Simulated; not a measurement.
Level of theory: DFT PBE, scalar-relativistic, plane waves, PAW. All cells share a 420 eV cutoff and Γ-centred k meshes spaced at most about 0.3 Å⁻¹ (about 0.25 or finer for metals, 2π included). No spin polarisation.

Temperature and zero-point effects are left out.

Question: Order these relaxed structures of Ge4I by energy, lowest first, with the energy over the lowest of them.
A.

```xyz
5
Lattice="2.7459 -1.7813 0.0000 2.7459 1.7813 0.0000 -1.1353 0.0000 12.9907" Properties=species:S:1:pos:R:3 pbc="T T T"
Ge    2.0255    0.0000    9.3862
Ge    3.9831    0.0000    7.5093
Ge    0.3733    0.0000    5.4814
Ge    2.3309    0.0000    3.6045
I     0.0000    0.0000    0.0000
```

B.

```xyz
5
Lattice="6.0708 0.0000 0.0000 0.0000 6.0708 0.0000 0.0000 0.0000 5.9343" Properties=species:S:1:pos:R:3 pbc="T T T"
Ge    1.2743    3.0354    0.0000
Ge    4.7965    3.0354    0.0000
Ge    3.0354    4.7965    0.0000
Ge    3.0354    1.2743    0.0000
I     3.0354    3.0354    2.9672
```

C.

```xyz
5
Lattice="-3.3145 3.3145 3.3145 3.3145 -3.3145 3.3145 3.3145 3.3145 -3.3145" Properties=species:S:1:pos:R:3 pbc="T T T"
Ge    1.6572    1.6572   -1.6572
Ge    1.6572   -1.6572    1.6572
Ge   -1.6572    1.6572    1.6572
Ge    1.6572    1.6572    1.6572
I     0.0000    0.0000    0.0000
```

D.

```xyz
5
Lattice="2.8256 1.6314 5.7065 -2.8256 1.6314 5.7065 0.0000 -3.2627 5.7065" Properties=species:S:1:pos:R:3 pbc="T T T"
Ge    0.0000   -1.6314    2.8532
Ge    1.4128    0.8157    2.8532
Ge   -1.4128    0.8157    2.8532
Ge    0.0000    0.0000    8.5597
I     0.0000    0.0000    0.0000
```

E.

```xyz
5
Lattice="-2.2494 4.8863 3.0700 2.2494 -4.8863 3.0700 2.2494 4.8863 -3.0700" Properties=species:S:1:pos:R:3 pbc="T T T"
Ge    2.2494    2.0684    1.2088
Ge    2.2494    3.5904   -0.8541
Ge    0.0000    2.8179    4.2788
Ge    0.0000    1.2959    2.2159
I     0.0000    4.8863    2.3584
```

Answer: E (0 meV/atom), A (216 meV/atom), D (260 meV/atom), B (358 meV/atom), C (806 meV/atom). Forms: E Imm2; A C2/m; D R-3m; B P4/mmm; C Im-3m. Counting Ge atoms around I (those within 1.25 times the shortest such distance or 1.15 times the sum of covalent radii; a plus sign parts nearer from farther groups; the shortest distance is added where it exceeds 1.18 times the sum of covalent radii): E has I 2; A has I 6+2 from 4.0 Å; D has I 6 from 3.3 Å; B has I 8 from 3.5 Å; C has I 8. E holds Ge–Ge bonds in all directions (shortest 2.56 Å); B holds Ge–Ge nets (shortest 2.49 Å) (bonds between like non-metal atoms; other contacts aren't counted). All come from invented guesses. Even the lowest of the cells shown lies +0.16 eV/atom against the elements.

No dispersion correction is applied, so the spacing and binding between layers, chains or molecules are poorly described (C2/m), and this can change margins and order among such cells. Spin–orbit coupling, which can matter for I, is left out. Cells relaxed within their symmetry can be saddle points. Some candidate types were left out of the draw beforehand, so a known form may be missing.
